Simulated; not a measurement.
# An O vacancy in rocksalt MgO, 63 atoms, charge +2

All numbers come from an electronic-structure code (PAW, plane waves, no spin–orbit coupling) at the single k point (¼, ¼, ¼) without its symmetry partners. The atoms were relaxed with PBEsol in a fixed cell; other functionals are single points on those atoms unless said otherwise. The valence top and gap of the host come from its small cell on a dense mesh, with the band extrema sought between the mesh points, lined up by the mean potential, PBEsol gap 4.62 eV, HSE06 gap 6.46 eV. The charge correction uses an assumed dielectric constant of 9.8.

Cell: a = 8.429 Å, b = 8.429 Å, c = 8.429 Å, α = 90.00°, β = 90.00°, γ = 90.00°.

Nearest atoms after relaxation, from the placed atom (for vacancies from the middle of the vacant sites): Mg at 2.27 Å, Mg at 2.27 Å, Mg at 2.27 Å, Mg at 2.27 Å, Mg at 2.27 Å, Mg at 2.27 Å, O at 2.91 Å, O at 2.91 Å.

Chemical potentials μ are those of reference phases of the elements at zero temperature by the same functional (the usual solids, diamond for C, grey Sn, and the molecules H2, N2, O2, F2, Cl2, Br2 and S8).

| functional | E(defect) − E(host) − Σ nμ + q·E_VBM (eV) | monopole (eV) | alignment (eV) | formation energy at E_F = VBM (eV) | moment (μB) | wall time, shared host |
| --- | --- | --- | --- | --- | --- | --- |
| PBEsol | 2.08 | 0.99 | -0.44 | 2.63 | 0 (no spin) | 4.2 s on NVIDIA GB300 (relaxation) |
| HSE06 | 0.11 | 0.99 | -0.40 | 0.70 | 0 (no spin) | 14 s on NVIDIA GB300 |

How does the monopole term follow by hand for this cubic cell?

q²·α·e²/(4πε₀)/(2εL) with the Madelung constant α = 2.837 and e²/4πε₀ = 14.40 eV·Å: 4 × 2.837 × 14.40 / (2 × 9.8 × 8.429) = 0.99 eV.

HSE06 one-electron levels near the gap (the ten most localised at most), from the host's valence top, not corrected for the charge's images:

```csv
level (eV),spin,filling,atoms sharing it,element of the atom with most weight
-0.03,both,2.00,31.4,spread
-0.03,both,2.00,31.4,spread
4.04,both,0.00,12.9,Mg
```

All elements are taken at their own reference at once; growth conditions shift these energies, within the limits that competing phases set.

One k point and a cell of this size can leave errors of several tenths of an eV in such numbers.
